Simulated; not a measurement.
Start of a relaxation of CsNa4Mg3:

```
CELL_PARAMETERS angstrom
3.88530 0.00000 0.00000
0.00000 3.91448 0.00000
0.00000 0.00000 10.58728
ATOMIC_POSITIONS crystal
Cs 0.50000 0.50000 0.50000
Na 0.00000 0.50000 0.10770
Na 0.00000 0.50000 0.89230
Na 0.50000 0.50000 0.22140
Na 0.50000 0.50000 0.77860
Mg 0.50000 0.00000 0.00000
Mg 0.00000 0.00000 0.29923
Mg 0.00000 0.00000 0.70077
```

The calculation used DFT PBE, scalar-relativistic, plane waves, PAW. Cutoff 420 eV, Gaussian smearing, Γ-centred meshes. Cell and atoms relax first on a coarse mesh, the cell is then made exact in the group found at 0.06 to 0.08 Å, and last on a converged mesh; the steps can't lower the symmetry of their start. No spin polarisation.

A guess keeps its type if space group and coordination stay and the shape of the cell changes little (axis ratios within about 15 %, angles within 6°); the volume may change.

Question: Does it keep its structure type, or change into something else?

Answer: It doesn't keep its type. The symmetry stays Pmmm (No. 47). The volume per atom grows by 80.8 %, from 20.1 to 36.4 Å³. The shortest distance goes from 2.28 Å (Na–Na) to 3.20 Å (Na–Na). Counting neighbours within 15 % of an atom's shortest distance, the start has Cs 2, Mg 6/12, Na 2/3 and the end Cs 2, Mg 8/14, Na 8/11. In detail, at the end Cs has 2 Cs at 3.47 Å, 2 Na at 4.12 Å and 8 Mg at 4.33 Å; Na on its first site has 5 Na at 3.20–3.47 Å and 6 Mg at 3.56–3.65 Å; Mg on a site of symmetry mmm is surrounded by 2 Mg at 3.47 Å and 12 Na at 3.65–3.83 Å; 2 more sites not described.

```
CELL_PARAMETERS angstrom
3.47262 0.00000 0.00000
0.00000 5.56785 0.00000
0.00000 0.00000 15.05277
ATOMIC_POSITIONS crystal
Cs 0.50000 0.50000 0.50000
Na 0.50000 0.00000 0.10616
Na 0.50000 0.00000 0.89384
Na 0.50000 0.50000 0.22649
Na 0.50000 0.50000 0.77351
Mg 0.00000 0.50000 0.00000
Mg 0.00000 0.00000 0.31248
Mg 0.00000 0.00000 0.68752
```

The last run used a 10×6×2 mesh (in the run's order of axes) for its 8-atom cell and Gaussian smearing of 0.10 eV. Symmetry constrained the relaxation, so the result can be a saddle point. Another cell of the same search, in P-1, lies 58 meV/atom lower, so this cell isn't the stable form at this level.

In counts of neighbours, a slash parts the counts of unlike sites.

Cost: 4 of the runs behind this (PBE cell relaxation; inputs of 8 atoms) took 1.7 to 6.6 min of wall time each, on one thread of Intel Xeon 6975P-C (Granite Rapids). Launch command: `dft run input.yaml --threads 1 --pin off --max-ram 2560MiB --backend cpu --events-out ev --progress --plain --runs-dir out`. The hosts were shared, so the times are rough. The program was a development build.
